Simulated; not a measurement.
ZnCd$_{3}$S$_{4}$: vibrational free energy, entropy and heat capacity

These are results of an electronic-structure code, DFT PBE, scalar-relativistic, plane waves, PAW, not measurements. Cutoff 420 eV, 12×12×2 k-points (Γ-centred), fixed occupations. No spin polarisation. Phonons by linear response, acoustic sum rule imposed.

The cell, relaxed at this level:
```
CELL_PARAMETERS angstrom
4.09998 0.00000 0.00000
-2.04999 3.55068 0.00000
0.00000 0.00000 13.48420
ATOMIC_POSITIONS crystal
Zn 0.33333 0.66667 0.50239
Cd 0.33333 0.66667 0.00343
Cd 0.66667 0.33333 0.26199
Cd 0.66667 0.33333 0.74511
S 0.33333 0.66667 0.19299
S 0.33333 0.66667 0.67712
S 0.66667 0.33333 0.45226
S 0.66667 0.33333 0.93471
```

It was reached by relaxing an invented guess, and it needn't be the stable form of this composition. The q mesh is coarse, so values between its points are rough. Modes under 40 cm⁻¹ are poorly fixed.

Force constants from linear response on a 2×2×1 q mesh, interpolated to a fine mesh.

Phonon density of states, in bins of 5 cm⁻¹:
```json
{"bin centre (cm⁻¹)": "2.5", "share of modes (%)": "0.0"}
{"bin centre (cm⁻¹)": "7.5", "share of modes (%)": "0.0"}
{"bin centre (cm⁻¹)": "12.5", "share of modes (%)": "0.1"}
{"bin centre (cm⁻¹)": "17.5", "share of modes (%)": "0.2"}
{"bin centre (cm⁻¹)": "22.5", "share of modes (%)": "0.4"}
{"bin centre (cm⁻¹)": "27.5", "share of modes (%)": "0.6"}
{"bin centre (cm⁻¹)": "32.5", "share of modes (%)": "0.9"}
{"bin centre (cm⁻¹)": "37.5", "share of modes (%)": "1.7"}
{"bin centre (cm⁻¹)": "42.5", "share of modes (%)": "4.3"}
{"bin centre (cm⁻¹)": "47.5", "share of modes (%)": "4.3"}
{"bin centre (cm⁻¹)": "52.5", "share of modes (%)": "3.1"}
{"bin centre (cm⁻¹)": "57.5", "share of modes (%)": "3.3"}
{"bin centre (cm⁻¹)": "62.5", "share of modes (%)": "2.2"}
{"bin centre (cm⁻¹)": "67.5", "share of modes (%)": "2.9"}
{"bin centre (cm⁻¹)": "72.5", "share of modes (%)": "2.3"}
{"bin centre (cm⁻¹)": "77.5", "share of modes (%)": "2.4"}
{"bin centre (cm⁻¹)": "82.5", "share of modes (%)": "2.5"}
{"bin centre (cm⁻¹)": "87.5", "share of modes (%)": "1.7"}
{"bin centre (cm⁻¹)": "92.5", "share of modes (%)": "0.7"}
{"bin centre (cm⁻¹)": "97.5", "share of modes (%)": "0.7"}
{"bin centre (cm⁻¹)": "102.5", "share of modes (%)": "0.6"}
{"bin centre (cm⁻¹)": "107.5", "share of modes (%)": "0.7"}
{"bin centre (cm⁻¹)": "112.5", "share of modes (%)": "0.8"}
{"bin centre (cm⁻¹)": "117.5", "share of modes (%)": "1.1"}
{"bin centre (cm⁻¹)": "122.5", "share of modes (%)": "2.0"}
{"bin centre (cm⁻¹)": "127.5", "share of modes (%)": "2.2"}
{"bin centre (cm⁻¹)": "132.5", "share of modes (%)": "1.4"}
{"bin centre (cm⁻¹)": "137.5", "share of modes (%)": "0.8"}
{"bin centre (cm⁻¹)": "142.5", "share of modes (%)": "2.5"}
{"bin centre (cm⁻¹)": "147.5", "share of modes (%)": "2.4"}
{"bin centre (cm⁻¹)": "152.5", "share of modes (%)": "1.0"}
{"bin centre (cm⁻¹)": "157.5", "share of modes (%)": "0.3"}
{"bin centre (cm⁻¹)": "162.5", "share of modes (%)": "0.0"}
{"bin centre (cm⁻¹)": "167.5", "share of modes (%)": "0.0"}
{"bin centre (cm⁻¹)": "172.5", "share of modes (%)": "0.0"}
{"bin centre (cm⁻¹)": "177.5", "share of modes (%)": "0.0"}
{"bin centre (cm⁻¹)": "182.5", "share of modes (%)": "0.0"}
{"bin centre (cm⁻¹)": "187.5", "share of modes (%)": "0.0"}
{"bin centre (cm⁻¹)": "192.5", "share of modes (%)": "0.0"}
{"bin centre (cm⁻¹)": "197.5", "share of modes (%)": "0.1"}
{"bin centre (cm⁻¹)": "202.5", "share of modes (%)": "0.9"}
{"bin centre (cm⁻¹)": "207.5", "share of modes (%)": "1.0"}
{"bin centre (cm⁻¹)": "212.5", "share of modes (%)": "1.3"}
{"bin centre (cm⁻¹)": "217.5", "share of modes (%)": "0.7"}
{"bin centre (cm⁻¹)": "222.5", "share of modes (%)": "0.6"}
{"bin centre (cm⁻¹)": "227.5", "share of modes (%)": "0.5"}
{"bin centre (cm⁻¹)": "232.5", "share of modes (%)": "1.2"}
{"bin centre (cm⁻¹)": "237.5", "share of modes (%)": "3.1"}
{"bin centre (cm⁻¹)": "242.5", "share of modes (%)": "3.2"}
{"bin centre (cm⁻¹)": "247.5", "share of modes (%)": "3.6"}
{"bin centre (cm⁻¹)": "252.5", "share of modes (%)": "4.8"}
{"bin centre (cm⁻¹)": "257.5", "share of modes (%)": "4.9"}
{"bin centre (cm⁻¹)": "262.5", "share of modes (%)": "3.1"}
{"bin centre (cm⁻¹)": "267.5", "share of modes (%)": "3.3"}
{"bin centre (cm⁻¹)": "272.5", "share of modes (%)": "2.4"}
{"bin centre (cm⁻¹)": "277.5", "share of modes (%)": "2.4"}
{"bin centre (cm⁻¹)": "282.5", "share of modes (%)": "4.3"}
{"bin centre (cm⁻¹)": "287.5", "share of modes (%)": "4.9"}
{"bin centre (cm⁻¹)": "292.5", "share of modes (%)": "2.0"}
{"bin centre (cm⁻¹)": "297.5", "share of modes (%)": "1.2"}
{"bin centre (cm⁻¹)": "302.5", "share of modes (%)": "0.4"}
{"bin centre (cm⁻¹)": "307.5", "share of modes (%)": "0.2"}
{"bin centre (cm⁻¹)": "312.5", "share of modes (%)": "0.0"}
```

Problem. Give the zero-point energy per atom.

Solution. 31.8 meV.

Problem. How large are the vibrational entropy and heat capacity at 300 K?

Solution. S = 4.35 k_B and C_V = 2.80 k_B per atom, 93 % of the Dulong–Petit value.

Problem. Tabulate them against temperature.

Solution.
```csv
T (K),F_vib (meV/atom),S (k_B/atom),C_V (k_B/atom)
100,25.4,1.69,1.84
200,3.7,3.25,2.58
300,-29.3,4.35,2.80
400,-70.4,5.16,2.88
500,-117.8,5.81,2.92
600,-170.3,6.35,2.95
700,-227.0,6.80,2.96
800,-287.3,7.20,2.97
900,-350.9,7.55,2.98
1000,-417.3,7.86,2.98
```

Timing: a run of the PBE phonon calculation behind this needed 29 min of wall time on 4 threads of Arm Neoverse V2, with a peak memory of 3.7 GiB. The command was `dft run input.yaml --threads 4 --pin off --max-ram 8192MiB --backend cpu --events-out ev --progress --plain --runs-dir out`. The host was shared, so the time is rough. The program was a development build.
